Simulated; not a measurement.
# Li, fcc: geometry optimisation

Theory: DFT, BLYP, plane waves (420 eV) with PAW, scalar-relativistic. (PAW data from PBE, frozen cores regenerated.)

k-point mesh 12×12×12, Fermi-Dirac smearing 0.1 eV, no spin polarisation. Cell and atoms relax.

Starting structure:

```yaml
crystal:
  lattice:
    - [0.0, 2.2107204702, 2.2107204702]
    - [2.2107204702, 0.0, 2.2107204702]
    - [2.2107204702, 2.2107204702, 0.0]
  atoms:
    - { symbol: Li, position: [0.0, 0.0, 0.0] }
hamiltonian:
  xc: blyp
  pseudopotentials:
    kind: paw
    paw:
      Li: "pseudopotentials/Li.paw"
basis:
  ecutwfc: 420
  fft_grid_basis: typed
kpoints:
  mp_grid: { grid: [12, 12, 12], shift: [0, 0, 0] }
magnetization:
  spin_polarized: false
scf:
  occupations: { method: fermi_dirac, width: 0.1 }
relax:
  max_steps: 60
  f_tol: 0.01
  cell: {}
```

**Question.** The pressure at the start is -0.9 GPa. By how much does the volume change?

**Answer.** From 21.61 to 20.02 Å³ per atom, -7.4 %. The final cell has a = 4.310 Å.

**Question.** How much energy does the relaxation gain?

**Answer.** 4.9 meV per atom.

The BLYP relaxation behind this took 1.9 s of wall time on 2 threads of Arm Neoverse V1. The command was `dft run input.yaml --threads 2 --pin off --max-ram 5120MiB --backend cpu --events-out ev --progress --plain --runs-dir out`. The host was shared, and the program was a development build.
